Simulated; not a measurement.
Theory: DFT PBE, scalar-relativistic, plane waves, PAW. Cutoff 420 eV, Γ-centred meshes of about 0.25 Å⁻¹ or finer for metals and 0.3 Å⁻¹ for insulators (2π included), Gaussian smearing. No spin polarisation.

Relaxed structures of Sb2Te2O3, with energies over the first row. Coordination counts O atoms around Sb and Te (those within 1.25 times the shortest such distance or 1.15 times the sum of covalent radii; the shortest distance is added where it is long for a bond; a slash parts the counts of unlike sites).

| # | form | sites | V (Å³/atom) | coordination | ΔE (meV/atom) |
| --- | --- | --- | --- | --- | --- |
| 1 | Pcc2 | Sb 4e; Te 4e; O 4e, 2a | 30.8 | Sb 3, Te 1 from 3.1 Å | 0 |
| 2 | R-3m | Sb 6c; Te 6c; O 9e | 37.5 | Sb 3, Te 3 from 3.6 Å | 199 |

A further structure, relaxed alike:

```yaml
crystal:
  lattice:
    - [5.86064, 0.00000, 0.00000]
    - [-2.93032, 5.07546, 0.00000]
    - [0.00000, 0.00000, 7.61175]
  atoms:
    - { symbol: Sb, position: [0.66667, 0.33333, 0.15304] }
    - { symbol: Sb, position: [0.33333, 0.66667, 0.15304] }
    - { symbol: Te, position: [0.00000, 0.00000, 0.36367] }
    - { symbol: Te, position: [0.00000, 0.00000, 0.70545] }
    - { symbol: O, position: [0.50000, 0.50000, 0.01493] }
    - { symbol: O, position: [0.00000, 0.50000, 0.01493] }
    - { symbol: O, position: [0.50000, 0.00000, 0.01493] }
```

**Question.** Where does it fall in the ranking, and at what energy?

**Answer.** It falls between rows 1 and 2, 185 meV/atom above row 1, with space group P6mm (No. 183) and 32.3 Å³/atom. Counting O atoms around Sb and Te, this cell has Sb 3, Te 6 from 3.8 Å/6 from 4.0 Å and row 1 has Sb 3, Te 1 from 3.1 Å. This cell holds Te–Te pairs (shortest 2.60 Å); row 1 holds Te–Te chains (shortest 2.79 Å). Around Sb lie 3 O at 1.99 Å; Te on its first site is surrounded by 1 Te at 2.60 Å; Te on its second site is surrounded by 1 Te at 2.60 Å; O is surrounded by 2 Sb at 1.99 Å.

For metals, differences of a few meV/atom aren't resolved. No dispersion correction is applied, so the spacing and binding between layers, chains or molecules are poorly described (P6mm, R-3m), and this can change margins and order among such cells. These runs have no spin–orbit coupling, which can matter for Sb and Te. A magnetic state wasn't ruled out in cells without spin, among them P6mm, R-3m. With atoms moved at random, row 1 went lower on a coarse mesh, which no converged run confirmed. Other cells relaxed within their symmetry can be saddle points.

Cost: 3 of the runs behind this (PBE cell relaxation; inputs of 7 to 14 atoms) took 2.9 to 5.1 min of wall time each, on 1 to 4 threads of Arm Neoverse V2. Launch command of the longest: `dft run input.yaml --threads 4 --pin off --max-ram 10240MiB --backend cpu --events-out ev --progress --plain --runs-dir out`. The hosts were shared, so the times are rough. The program was a development build.
